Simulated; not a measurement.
# AgInS2: the cell at several levels of theory, part 2 of 2

The system is an ordered 8-atom cell of AgInS2 on the zincblende lattice (I-42d), a generated structure that needn't be the ground state.

Plane waves. The steps go on from the part before.

## (3) Relaxing with r2SCAN

It starts from the cell of step 2.

Input file input.yaml:

```yaml
crystal:
  lattice:
    - [-2.9630695062, 2.9630695062, 5.7513390626]
    - [2.9630695062, -2.9630695062, 5.7513390626]
    - [2.9630695062, 2.9630695062, -5.7513390626]
  atoms:
    - { symbol: Ag, position: [0.0, 0.0, 0.0] }
    - { symbol: S, position: [0.375, 0.3842603662, 0.5092603662] }
    - { symbol: Ag, position: [0.75, 0.25, 0.5] }
    - { symbol: S, position: [0.1342603662, 0.625, 0.0092603662] }
    - { symbol: In, position: [0.5, 0.5, 0.0] }
    - { symbol: S, position: [0.875, 0.8657396338, 0.4907396338] }
    - { symbol: In, position: [0.25, 0.75, 0.5] }
    - { symbol: S, position: [0.6157396338, 0.125, -0.0092603662] }
kpoints:
  mp_grid: { grid: [6, 6, 6] }
hamiltonian:
  xc: r2scan
scf:
  occupations: { method: fermi_dirac, width: 0.02 }
relax:
  f_tol: 0.005
  cell: {}
```

Launch:

```
dft run input.yaml --threads 1 --pin off --max-ram 29491MiB --backend cpu --events-out ev --progress --plain --runs-dir out
```

The program printed:

```text
Engine: dft, x86_64-unknown-linux-gnu
Pseudopotentials: kind: paw
Pseudopotential: Ag, paw, valence charge 19, recommended cutoff 500 eV (meta_gga), Ag.paw
Pseudopotential: S, paw, valence charge 6, recommended cutoff 500 eV (meta_gga), S.paw
Pseudopotential: In, paw, valence charge 13, recommended cutoff 500 eV (meta_gga), In.paw
Functional definition: r2SCAN
  parameter k0 = 0.174
  parameter k1 = 0.065
  parameter a1 = 4.9479
  exchange = r2scan_x(k0 = k0, k1 = k1, a1 = a1)
  correlation = r2scan_c
Crystal: 8 atoms, lattice volume = 201.982 Å³
Basis set: ecut = 500 eV, 5069 PW (Γ), exchange–correlation on 216×216×216 points (64 copies of the dense FFT grid, shifted against one another)
Bands: 53, of which v1, the nominal top of the filled ones, is band 44 counted from 1 (43 counted from 0)
Symmetry: 8 space group operations
Space group: I-42d (ITA 122), of the structure as read, at distance tolerance 5.9e-5 Å
k-points: 30 of 216 (time reversal used)
Non-local potential: Ag, projectors of the file, l = 0: 3, l = 1: 2, l = 2: 2, l = 3: 1
Non-local potential: S, projectors of the file, l = 0: 2, l = 1: 2, l = 2: 2
Non-local potential: In, projectors of the file, l = 0: 2, l = 1: 2, l = 2: 2, l = 3: 2
PAW form: soft (Blöchl's): semilocal exchange-correlation on the pseudo side does not see the compensation charge
PAW frozen core: Ag, regenerated for the run's functional (the file was generated under x = pbe(κ = 0.804, μ = 0.2195149727645171), c = pbe(β = 0.06672455060314922))
PAW frozen core: S, regenerated for the run's functional (the file was generated under x = pbe(κ = 0.804, μ = 0.2195149727645171), c = pbe(β = 0.06672455060314922))
PAW frozen core: In, regenerated for the run's functional (the file was generated under x = pbe(κ = 0.804, μ = 0.2195149727645171), c = pbe(β = 0.06672455060314922))
PAW one-centre angular grid: Ag, 590 points (default); XC on 160 Gauss nodes
PAW one-centre angular grid: S, 302 points (default); XC on 160 Gauss nodes
PAW one-centre angular grid: In, 590 points (default); XC on 289 of its mesh's 2783 points in the sphere
Initial density: superposition of atomic densities (neutral atoms: chi_scale 0, normalization atom), corrected by the library's trained network
Initial wavefunctions: pseudopotential atomic-orbital guess
Functional: x = r2scan, c = r2scan; τ floored in thin density (d = 2e-4 eV/Å³)
SCF iter   1: F=—  HF=-30059.352928 eV  |F-HF|=—  |Δ(HF+E_count)|=         —  Δρ=7.60e-3  dr2=9.27e-2  dr2_τ=3.20e-2  ethr=1.77e-3  ⟨swp⟩=6.8  Hψ=6124  notcnv=0  defer=3
preconditioner: auto → Resta (q_TF=auto, 2.375 Å⁻¹)  ε∞=4.4  [insulator: Δε(μ)=0.760 eV  Ē_g=12.041 eV  σ=0.020 eV  W_gap=1.00  n_scr=36 (ndim 8)  ℏωp=22.2 eV  f_vac=0.087  D(μ)=0.00/eV (n_scr^D=0)  ε∞_Penn≈4.4]
SCF iter   2: F=—  HF=-30059.368349 eV  |F-HF|=—  |Δ(HF+E_count)|=   1.54e-2  Δρ=3.65e-3  dr2=1.38e-2  dr2_τ=1.81e-3  ethr=1.05e-4  ⟨swp⟩=3.0  Hψ=2747  notcnv=0  defer=96
SCF iter   3: F=—  HF=-30059.369157 eV  |F-HF|=—  |Δ(HF+E_count)|=   8.08e-4  Δρ=1.32e-3  dr2=2.77e-3  dr2_τ=9.49e-5  ethr=1.57e-5  ⟨swp⟩=3.0  Hψ=2725  notcnv=0  defer=66
automatic band count: iteration 3 solves 52 bands in place of 53: the levels show a gap, and the empty bands left out lie too high to hold charge; the band table lists the bands solved (type scf.n_extra_bands for more)
SCF iter   4: F=—  HF=-30059.369337 eV  |F-HF|=—  |Δ(HF+E_count)|=   1.80e-4  Δρ=2.46e-4  dr2=1.33e-4  dr2_τ=8.43e-6  ethr=3.14e-6  ⟨swp⟩=2.2  Hψ=2105  notcnv=0  defer=66
SCF iter   5: F=—  HF=-30059.369373 eV  |F-HF|=—  |Δ(HF+E_count)|=   3.61e-5  Δρ=8.00e-5  dr2=1.79e-5  dr2_τ=4.64e-7  ethr=1.51e-7  ⟨swp⟩=2.2  Hψ=2231  notcnv=0  defer=66
SCF iter   6: F=—  HF=-30059.369282 eV  |F-HF|=—  |Δ(HF+E_count)|=   9.17e-5  Δρ=1.78e-5  dr2=9.56e-7  dr2_τ=3.76e-8  ethr=2.03e-8  ⟨swp⟩=2.0  Hψ=2376  notcnv=0  defer=66
SCF iter   7: F=-30059.369282 eV  HF=-30059.369282 eV  |F-HF|=1.61e-8  |Δ(HF+E_count)|=   4.75e-7  Δρ=5.20e-6  dr2=5.38e-8  dr2_τ=3.88e-9  ethr=1.14e-10  ⟨swp⟩=5.0  Hψ=5702  notcnv=0
SCF 1 converged in 7 iterations: F = -30059.369282 eV  dr2 = 5.38e-8
relax step   1: F+E_penalty+E_count = -30059.36928220 eV  Δ(F+E_penalty+E_count) = +0.000e0 eV  max|allowed force component| = 1.946e-1 eV/Å  Δτ_max = 0.0000 Å  P = -1.637 GPa  Ω = 201.982 Å³  (7 SCF iters, dr2 threshold 1.00e-7 eV, accepted)
Crystal: 8 atoms, lattice volume = 196.123 Å³
Basis set: ecut = 500 eV, 4957 PW (Γ), exchange–correlation on 216×216×216 points (64 copies of the dense FFT grid, shifted against one another)
Initial density: handed on by an earlier stage of this run
Initial wavefunctions: those handed on with the density
iter 1 solved again at ethr=6.31e-6 eV; its pass at ethr=3.10e-3 eV (dr2=5.55e-3 eV) is discarded
SCF iter   1: F=—  HF=-30059.312780 eV  |F-HF|=—  |Δ(HF+E_count)|=         —  Δρ=1.56e-3  dr2=5.64e-3  dr2_τ=5.95e-2  ethr=6.31e-6  ⟨swp⟩=2.9  Hψ=7966  notcnv=0
automatic band count: iteration 1 solves 51 bands in place of 53: the levels show a gap, and the empty bands left out lie too high to hold charge; the band table lists the bands solved (type scf.n_extra_bands for more)
preconditioner: auto → Resta (q_TF=auto, 2.387 Å⁻¹)  ε∞=4.7  [insulator: Δε(μ)=0.803 eV  Ē_g=11.678 eV  σ=0.020 eV  W_gap=1.00  n_scr=36 (ndim 8)  ℏωp=22.5 eV  f_vac=0.070  D(μ)=0.00/eV (n_scr^D=0)  ε∞_Penn≈4.7]
SCF iter   2: F=—  HF=-30059.401348 eV  |F-HF|=—  |Δ(HF+E_count)|=   8.86e-2  Δρ=1.12e-3  dr2=2.94e-3  dr2_τ=8.81e-5  ethr=6.31e-6  ⟨swp⟩=3.3  Hψ=3329  notcnv=0
SCF iter   3: F=—  HF=-30059.400859 eV  |F-HF|=—  |Δ(HF+E_count)|=   4.88e-4  Δρ=6.05e-4  dr2=1.02e-3  dr2_τ=1.26e-5  ethr=3.35e-6  ⟨swp⟩=2.0  Hψ=2790  notcnv=0
SCF iter   4: F=—  HF=-30059.400766 eV  |F-HF|=—  |Δ(HF+E_count)|=   9.29e-5  Δρ=1.82e-4  dr2=7.20e-5  dr2_τ=5.71e-6  ethr=1.16e-6  ⟨swp⟩=2.0  Hψ=2299  notcnv=0
SCF iter   5: F=—  HF=-30059.400700 eV  |F-HF|=—  |Δ(HF+E_count)|=   6.60e-5  Δρ=1.33e-4  dr2=3.33e-5  dr2_τ=7.51e-7  ethr=8.18e-8  ⟨swp⟩=2.0  Hψ=2817  notcnv=0
SCF iter   6: F=-30059.400698 eV  HF=-30059.400698 eV  |F-HF|=6.14e-8  |Δ(HF+E_count)|=   2.14e-6  Δρ=1.66e-5  dr2=7.27e-7  dr2_τ=3.93e-8  ethr=9.09e-10  ⟨swp⟩=4.0  Hψ=6795  notcnv=0
SCF 2 converged in 6 iterations: F = -30059.400698 eV  dr2 = 7.27e-7
relax step   2: F+E_penalty+E_count = -30059.40069837 eV  Δ(F+E_penalty+E_count) = -3.142e-2 eV  max|allowed force component| = 6.719e-2 eV/Å  Δτ_max = 0.0203 Å  P = +0.352 GPa  Ω = 196.123 Å³  energy of the carried Pulay correction = +1.059e-3 eV  (6 SCF iters, dr2 threshold 8.00e-7 eV, accepted)
Crystal: 8 atoms, lattice volume = 197.035 Å³
Basis set: ecut = 500 eV, 4965 PW (Γ), exchange–correlation on 216×216×216 points (64 copies of the dense FFT grid, shifted against one another)
iter 1 solved again at ethr=1.97e-7 eV; its pass at ethr=3.10e-3 eV (dr2=1.73e-4 eV) is discarded
SCF iter   1: F=—  HF=-30059.399835 eV  |F-HF|=—  |Δ(HF+E_count)|=         —  Δρ=2.88e-4  dr2=1.66e-4  dr2_τ=2.13e-3  ethr=1.97e-7  ⟨swp⟩=3.1  Hψ=7761  notcnv=0
automatic band count: iteration 1 solves 51 bands in place of 53: the levels show a gap, and the empty bands left out lie too high to hold charge; the band table lists the bands solved (type scf.n_extra_bands for more)
preconditioner: auto → Resta (q_TF=auto, 2.385 Å⁻¹)  ε∞=4.7  [insulator: Δε(μ)=0.826 eV  Ē_g=11.650 eV  σ=0.020 eV  W_gap=1.00  n_scr=36 (ndim 8)  ℏωp=22.4 eV  f_vac=0.077  D(μ)=0.00/eV (n_scr^D=0)  ε∞_Penn≈4.7]
SCF iter   2: F=—  HF=-30059.402470 eV  |F-HF|=—  |Δ(HF+E_count)|=   2.63e-3  Δρ=2.23e-4  dr2=1.10e-4  dr2_τ=2.40e-6  ethr=1.89e-7  ⟨swp⟩=2.1  Hψ=3047  notcnv=0
SCF iter   3: F=—  HF=-30059.402455 eV  |F-HF|=—  |Δ(HF+E_count)|=   1.45e-5  Δρ=1.02e-4  dr2=2.50e-5  dr2_τ=9.97e-7  ethr=1.25e-7  ⟨swp⟩=2.2  Hψ=2179  notcnv=0
SCF iter   4: F=—  HF=-30059.402459 eV  |F-HF|=—  |Δ(HF+E_count)|=   3.60e-6  Δρ=4.27e-5  dr2=4.03e-6  dr2_τ=1.93e-7  ethr=2.84e-8  ⟨swp⟩=2.0  Hψ=2310  notcnv=0
SCF iter   5: F=—  HF=-30059.402458 eV  |F-HF|=—  |Δ(HF+E_count)|=   4.58e-7  Δρ=2.13e-5  dr2=7.92e-7  dr2_τ=2.26e-8  ethr=4.58e-9  ⟨swp⟩=2.0  Hψ=2193  notcnv=0
SCF iter   6: F=-30059.402458 eV  HF=-30059.402458 eV  |F-HF|=3.38e-8  |Δ(HF+E_count)|=   4.24e-8  Δρ=7.07e-6  dr2=1.04e-7  dr2_τ=3.01e-9  ethr=4.54e-10  ⟨swp⟩=4.0  Hψ=4965  notcnv=0
SCF 3 converged in 6 iterations: F = -30059.402458 eV  dr2 = 1.04e-7
relax step   3: F+E_penalty+E_count = -30059.40245828 eV  Δ(F+E_penalty+E_count) = -1.760e-3 eV  max|allowed force component| = 1.822e-3 eV/Å  Δτ_max = 0.0058 Å  P = -0.015 GPa  Ω = 197.035 Å³  energy of the carried Pulay correction = +8.922e-4 eV  (6 SCF iters, dr2 threshold 4.00e-7 eV, accepted)
Crystal: 8 atoms, lattice volume = 196.989 Å³
iter 1 solved again at ethr=1.08e-8 eV; its pass at ethr=3.10e-3 eV (dr2=9.54e-6 eV) is discarded
SCF iter   1: F=—  HF=-30059.402445 eV  |F-HF|=—  |Δ(HF+E_count)|=         —  Δρ=7.46e-5  dr2=6.83e-6  dr2_τ=1.55e-4  ethr=1.08e-8  ⟨swp⟩=3.0  Hψ=7825  notcnv=0
automatic band count: iteration 1 solves 51 bands in place of 53: the levels show a gap, and the empty bands left out lie too high to hold charge; the band table lists the bands solved (type scf.n_extra_bands for more)
preconditioner: auto → Resta (q_TF=auto, 2.385 Å⁻¹)  ε∞=4.7  [insulator: Δε(μ)=0.819 eV  Ē_g=11.651 eV  σ=0.020 eV  W_gap=1.00  n_scr=36 (ndim 8)  ℏωp=22.4 eV  f_vac=0.076  D(μ)=0.00/eV (n_scr^D=0)  ε∞_Penn≈4.7]
SCF iter   2: F=—  HF=-30059.402549 eV  |F-HF|=—  |Δ(HF+E_count)|=   1.04e-4  Δρ=4.36e-5  dr2=4.00e-6  dr2_τ=1.57e-7  ethr=7.77e-9  ⟨swp⟩=3.0  Hψ=3122  notcnv=0
SCF iter   3: F=—  HF=-30059.402550 eV  |F-HF|=—  |Δ(HF+E_count)|=   9.33e-7  Δρ=2.34e-5  dr2=1.33e-6  dr2_τ=3.05e-8  ethr=4.55e-9  ⟨swp⟩=1.0  Hψ=1530  notcnv=0
SCF iter   4: F=—  HF=-30059.402550 eV  |F-HF|=—  |Δ(HF+E_count)|=   6.65e-7  Δρ=7.73e-6  dr2=9.79e-8  dr2_τ=9.01e-9  ethr=1.51e-9  ⟨swp⟩=2.1  Hψ=2377  notcnv=0
SCF iter   5: F=-30059.402550 eV  HF=-30059.402550 eV  |F-HF|=5.77e-9  |Δ(HF+E_count)|=   4.25e-9  Δρ=2.44e-6  dr2=8.19e-9  dr2_τ=4.89e-10  ethr=1.07e-11  ⟨swp⟩=3.0  Hψ=6517  notcnv=0
SCF 4 converged in 5 iterations: F = -30059.402550 eV  dr2 = 8.19e-9
relax step   4: F+E_penalty+E_count = -30059.40255044 eV  Δ(F+E_penalty+E_count) = -9.216e-5 eV  max|allowed force component| = 2.724e-3 eV/Å  Δτ_max = 0.0000 Å  P = -0.003 GPa  Ω = 196.989 Å³  energy of the carried Pulay correction = +9.007e-4 eV  (5 SCF iters, dr2 threshold 9.41e-9 eV, accepted)
Initial wavefunctions: pseudopotential atomic-orbital guess (no wavefunctions were taken with the density)
iter 1 solved again at ethr=5.47e-8 eV; its pass at ethr=3.10e-3 eV (dr2=4.81e-5 eV) is discarded
SCF iter   1: F=—  HF=-30059.401787 eV  |F-HF|=—  |Δ(HF+E_count)|=         —  Δρ=3.39e-5  dr2=3.03e-7  dr2_τ=2.50e-6  ethr=5.47e-8  ⟨swp⟩=3.7  Hψ=10949  notcnv=0
preconditioner: auto → Resta (q_TF=auto, 2.385 Å⁻¹)  ε∞=4.4  [insulator: Δε(μ)=0.818 eV  Ē_g=12.090 eV  σ=0.020 eV  W_gap=1.00  n_scr=36 (ndim 8)  ℏωp=22.4 eV  f_vac=0.076  D(μ)=0.00/eV (n_scr^D=0)  ε∞_Penn≈4.4]
SCF iter   2: F=—  HF=-30059.401710 eV  |F-HF|=—  |Δ(HF+E_count)|=   7.73e-5  Δρ=1.73e-5  dr2=7.89e-8  dr2_τ=8.47e-8  ethr=3.45e-10  ⟨swp⟩=2.0  Hψ=2831  notcnv=0
SCF iter   3: F=—  HF=-30059.401710 eV  |F-HF|=—  |Δ(HF+E_count)|=   2.06e-7  Δρ=2.49e-6  dr2=6.12e-9  dr2_τ=1.84e-9  ethr=8.96e-11  ⟨swp⟩=2.0  Hψ=2290  notcnv=0
SCF iter   4: F=—  HF=-30059.401710 eV  |F-HF|=—  |Δ(HF+E_count)|=   1.48e-9  Δρ=4.11e-7  dr2=1.73e-10  dr2_τ=4.03e-11  ethr=6.95e-12  ⟨swp⟩=2.0  Hψ=2850  notcnv=0
SCF iter   5: F=-30059.401710 eV  HF=-30059.401710 eV  |F-HF|=1.46e-11  |Δ(HF+E_count)|=  2.73e-10  Δρ=1.10e-7  dr2=2.51e-11  dr2_τ=1.67e-12  ethr=1.00e-12  ⟨swp⟩=4.0  Hψ=5130  notcnv=0
SCF 5 converged in 5 iterations: F = -30059.401710 eV  dr2 = 2.51e-11
relax step   5: F+E_penalty+E_count = -30059.40170973 eV  Δ(F+E_penalty+E_count) = +8.407e-4 eV  max|allowed force component| = 2.685e-3 eV/Å  Δτ_max = 0.0000 Å  P = -0.007 GPa  Ω = 196.989 Å³  stress off target by 3.29e-2 GPa  SCF on the basis re-selected at this cell (its energy is not comparable with the rows above)  (5 SCF iters)
basis re-selected at this cell: Δ(F+E_penalty+E_count) = +8.407e-4 eV, ΔP = -0.004 GPa vs the last step (what re-selecting the basis moved, of the pressure what is left beyond the Pulay correction that the steps carried, after the strain that the cell walked since its last selection, with what the two solves' SCF thresholds leave and, on support functions, any second-order correction that the steps lacked; it is no measure of the basis error at this ecutwfc). This SCF's stress stands 3.29e-2 GPa from its target on what of the cell is left free (relax.cell.stress_tol is 5.00e-2 GPa) and its largest allowed force component is 2.68e-3 eV/Å (relax.f_tol is 5.00e-3 eV/Å): within both
SCF converged after 5 iterations
Free energy (F): -30059.401710 eV
Harris-Foulkes:  -30059.401710 eV  (|F-HF|=1.46e-11)
Internal energy: -30059.401710 eV  (E = F + TS)
E sigma→0 (E₀):  -30059.401710 eV
Fermi energy:    7.078629 eV
--- Per-component energies (eV) ---
  E_band       = -982.641703
  E_kinetic    = 1968.055837
  E_local      = -10098.946761  (includes V_loc(G=0)·N_el)
  E_nonlocal   = 1018.519776
  E_hartree    = 4341.759517
  E_xc         = -1120.558819
  E_vxc        = -1110.187137  (∫ρ·V_xc dr)
  E_paw        = -18660.484805  (= ΣΔE_a)
  E_vpaw       = -1513.578464  (= ΣTr[D̂ρ^β])
  E_aug_tail   = 0.000140  (compensation charges beyond the density's cutoff)
  E_vtau       = 69.975936  (kinetic-family band-sum trace: ∫τ·v_τ [+ j·A + Jᵃ·Aᵃ] dr)
  E_ewald      = -7508.219999
  E_core_change = 0.473403  (= ΣΔE_core)
  E_smearing   = -0.000000  (= −TS)
  E_closure    = -0.000000  (closes the sum)
  Σ components = -30059.401710   (vs F -30059.401710, Δ=0.00e0)
--- Forces (eV/Å), atoms counted from 1 ---
  atom   1  Ag     0.00000000     0.00000000     0.00000000
  atom   2  S      0.00268492     0.00000000     0.00000000
  atom   3  Ag     0.00000000    -0.00000000     0.00000000
  atom   4  S     -0.00000000     0.00268492     0.00000000
  atom   5  In     0.00000000     0.00000000     0.00000000
  atom   6  S     -0.00268492     0.00000000    -0.00000000
  atom   7  In     0.00000000     0.00000000     0.00000000
  atom   8  S     -0.00000000    -0.00268492     0.00000000
  max |Σ_I F_I| component: 3.61e-17 eV/Å
--- Stress (GPa, compression-positive) ---
        0.006303       0.000000       0.000000
        0.000000       0.006303       0.000000
        0.000000       0.000000      -0.032938
  P = ⅓ Tr σ = -0.0068 GPa (-0.068 kbar)
--- Relaxed structure (4 steps of the walk, 4 accepted, 1 SCFs on fresh bases) ---
  F+E_penalty+E_count = -30059.40170973 eV   max|allowed force component| = 2.685e-3 eV/Å   (the final SCF, on the basis selected at the relaxed cell)
  cell:  # Å, volume = 196.9886 Å³
    - [-2.946091397159052, 2.946091397159052, 5.6739920537908874]
    - [2.946091397159052, -2.946091397159052, 5.6739920537908874]
    - [2.946091397159052, 2.946091397159052, -5.6739920537908874]
  atoms:
    - { symbol: Ag, position: [3.5732917565533824e-23, -7.318101517476291e-20, -7.314528225719735e-20] }
    - { symbol: S, position: [0.375, 0.3867012247833197, 0.5117012247833198] }
    - { symbol: Ag, position: [0.75, 0.25, 0.5] }
    - { symbol: S, position: [0.13670122478331972, 0.625, 0.011701224783319725] }
    - { symbol: In, position: [0.5, 0.5, -7.314528225719848e-20] }
    - { symbol: S, position: [0.8750000000000001, 0.8632987752166804, 0.4882987752166803] }
    - { symbol: In, position: [0.25, 0.75, 0.5] }
    - { symbol: S, position: [0.6132987752166802, 0.12499999999999997, -0.011701224783319725] }
```

Wall time 3.3 min (1 thread of AMD EPYC 7R13 (Zen 3), shared host); peak memory 1.3 GiB.

The steps:

```csv
step,energy change (meV/atom),largest force (eV/Å),pressure (GPa),volume (Å³/atom)
1,0.0,0.1946,-1.64,25.248
2,-3.9,0.0672,0.35,24.515
3,-4.1,0.0018,-0.02,24.629
4,-4.2,0.0027,0.00,24.624
5,-4.1,0.0027,-0.01,24.624
```

Step 5 solves the same cell on a plane-wave basis chosen anew, so the energy can jump there without a move.

The table lists every geometry solved, with passes on a fresh basis, whose energies don't compare exactly with the rows above.

|  | before | after | change |
| --- | --- | --- | --- |
| a (Å) | 5.926 | 5.892 | -0.57 % |
| c (Å) | 11.503 | 11.348 | -1.34 % |
| volume (Å³/atom) | 25.248 | 24.624 | -2.47 % |
| shortest distance (Å) | 2.510 | 2.481 | -1.15 % |
| space group | I-42d | I-42d | same |

## (4) Results

This closing draws on all 2 parts.

```
 level  a (Å)   c (Å)  volume (Å³/atom)  space group  SCF geometries
   PBE  5.926  11.503            25.248        I-42d               8
r2SCAN  5.892  11.348            24.624        I-42d               5
```

In words: From the start to the first minimum the volume moved by +15.7 %. The volume runs from r2SCAN (least) to PBE (most), a spread of 2.5 %, or 0.8 % in length if all axes shared it alike.
